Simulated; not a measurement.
## Structure search for Ba3HoAg

These are results of an electronic-structure code, DFT PBE, scalar-relativistic, plane waves, PAW, and for the lanthanide a 4f-in-core norm-conserving potential, not measurements. Settings: cutoff 690 eV, Γ-centred meshes spaced at most about 0.3 Å⁻¹, and about 0.25 Å⁻¹ or finer for metals (2π included), Gaussian smearing. No spin polarisation.

Formation energies are uncorrected and refer to the elements' standard structures at the same level.

All energies are static (0 K, no zero-point motion). Only the structures computed here compete, so a lower one can exist.

Invented guesses were relaxed alike, and ends that match in structure were merged. ΔE counts from the first row. Coordination counts all near atoms (those within 1.25 times the shortest distance at each site; a plus sign parts nearer from farther groups). The ends were matched against large subsets of the Crystallography Open Database and the Materials Project, so a missing match doesn't prove that a structure is unreported.

```
#         reached from             type and space group  atoms  Å³/atom         coordination  ΔE (meV/atom)  gap on mesh (eV)  in databases
1  NaTcO3 type (Pm-3m)  antiperovskite, Pm-3m (No. 221)      5     51.9  Ba 2, Ho 12+8, Ag 6              0              0.00      no match
2          random cell                 P6/mmm (No. 191)      5     58.2   Ba 6+4, Ho 2, Ag 2            327              0.00      no match
3  Ba3PbO type (Pm-3m)  antiperovskite, Pm-3m (No. 221)      5     53.4  Ba 2, Ho 6, Ag 12+8            461              0.00      no match
```

The lowest: Space group Pm-3m (No. 221), cubic, a = 6.379 Å. Ba is surrounded by 2 Ag at 3.19 Å, 4 Ho at 4.51 Å and 8 Ba at 4.51 Å; around Ho lie 12 Ba at 4.51 Å; around Ag lie 6 Ba at 3.19 Å. Its energy over the elements is +0.24 eV/atom. The separate elements lie lower, so it is unstable against them. An observed structure of this formula, if there is one, may be missing.

Space group Pm-3m (No. 221). a = 6.379 Å, b = 6.379 Å, c = 6.379 Å, α = 90.00°, β = 90.00°, γ = 90.00°
```json
{"atom": "Ba", "site": "3c", "symmetry": "4/mm.m", "x": "0.5000", "y": "0.5000", "z": "0.0000"}
{"atom": "Ho", "site": "1a", "symmetry": "m-3m", "x": "0.0000", "y": "0.0000", "z": "0.0000"}
{"atom": "Ag", "site": "1b", "symmetry": "m-3m", "x": "0.5000", "y": "0.5000", "z": "0.5000"}
```

The second: Space group P6/mmm (No. 191), hexagonal, a = 7.918 Å, c = 5.362 Å. Ba is surrounded by 2 Ho at 3.96 Å and 4 Ba at 3.96 Å; around Ho lie 2 Ag at 2.68 Å and 6 Ba at 3.96 Å; around Ag lie 2 Ho at 2.68 Å. Counting all near atoms, the first has Ba 2, Ho 12+8, Ag 6 and the second has Ba 6+4, Ho 2, Ag 2. Cells relaxed within their symmetry can be saddle points. Some structure types and database cells were kept out of the candidates from the start, so a known form may be missing.

The lanthanide is trivalent by construction, without f bands, f moments or other valences. The reference runs of the other elements, and any phases without the lanthanide, used 420 eV, which shifts energies against them by under 10 meV/atom. The lanthanide's reference is the lowest of its hcp, dhcp and fcc cells.
